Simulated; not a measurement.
Energy ranking of Yb₂Ti structures

Theory: DFT PBE, scalar-relativistic, plane waves, PAW. Settings: cutoff 420 eV, Γ-centred meshes spaced at most about 0.3 Å⁻¹, and about 0.25 Å⁻¹ or finer for metals (2π included), Gaussian smearing. Spin is collinear in cells that carry moments; the others ran without spin or lost their moments.

Energies over the elements count from the elements' standard structures at the same level, with no fitted energy shifts.

These are static total energies at zero pressure. Only the structures computed here compete, so a lower one can exist. The 4f shell of Yb is treated without a Hubbard U. Another magnetic order may lie lower.

Invented guesses were relaxed alike, and ends that match in structure, energy and magnetic state were merged. ΔE counts from the first row. Coordination counts all near atoms (those within 1.25 times the shortest distance at each site; a plus sign parts nearer from farther groups). The ends were matched against large subsets of the Crystallography Open Database and the Materials Project, so a missing match doesn't prove that a structure is unreported.

| # | reached from | type and space group | atoms | Å³/atom | coordination | ΔE (meV/atom) | gap on mesh (eV) | moments | in databases |
| --- | --- | --- | --- | --- | --- | --- | --- | --- | --- |
| 1 | SnSe2 type (P-3m1) | P-3m1 (No. 164) | 3 | 26.2 | Yb 12, Ti 12 | 0 | 0.00 | none | no match |
| 2 | Ta2B type (I4/mcm) | I4/mcm (No. 140) | 6 | 28.7 | Yb 11, Ti 2+8 | 11 | 0.00 | parallel, 0.5 μB | no match |
| 3 | FeB2 type (P6/mmm) | P6/mmm (No. 191) | 3 | 26.1 | Yb 5+6, Ti 2+12 | 104 | 0.00 | parallel, 1.2 μB | no match |
| 4 | Hg2Rh type (P4/mmm) | P4/mmm (No. 123) | 3 | 30.9 | Yb 6+4, Ti 10 | 248 | 0.00 | parallel, 0.2 μB | no match |
| 5 | random cell | I4/mmm (No. 139) | 3 | 30.8 | Yb 2+2, Ti 4 | 799 | 0.00 | none | no match |
| 6 | Ti2H type (Pn-3m) | cuprite, Pn-3m (No. 224) | 6 | 33.7 | Yb 2, Ti 4 | 1217 | 0.00 | none | no match |

The lowest: Space group P-3m1 (No. 164), trigonal, a = 3.347 Å, c = 8.115 Å. Yb is surrounded by 3 Ti at 3.16 Å, 6 Yb at 3.35 Å and 3 Yb at 3.68 Å; around Ti lie 6 Yb at 3.16 Å and 6 Ti at 3.35 Å. Its energy over the elements is +0.30 eV/atom. A positive value: parting into the elements would lower its energy. An observed structure of this formula, if there is one, may be missing.

```cif
data_structure
_symmetry_space_group_name_H-M 'P-3m1'
_symmetry_Int_Tables_number 164
_cell_length_a 3.3474
_cell_length_b 3.3474
_cell_length_c 8.1152
_cell_angle_alpha 90.000
_cell_angle_beta 90.000
_cell_angle_gamma 120.000
_cell_volume 78.75
loop_
_atom_site_label
_atom_site_type_symbol
_atom_site_symmetry_multiplicity
_atom_site_Wyckoff_symbol
_atom_site_fract_x
_atom_site_fract_y
_atom_site_fract_z
_atom_site_occupancy
Yb1 Yb 2 d 0.66667 0.33333 0.69269 1
Ti1 Ti 1 a 0.00000 0.00000 0.00000 1
```

The second: Space group I4/mcm (No. 140), tetragonal, a = 7.924 Å, c = 5.481 Å. Yb is surrounded by 4 Ti at 3.28 Å, 7 Yb at 3.40–3.74 Å and 4 Yb at 4.21 Å; around Ti lie 2 Ti at 2.74 Å and 8 Yb at 3.28 Å. Counting all near atoms, the first has Yb 12, Ti 12 and the second has Yb 11, Ti 2+8. Cells relaxed within their symmetry can be saddle points. Some types were kept out of the candidates beforehand, so the set may lack a known form.
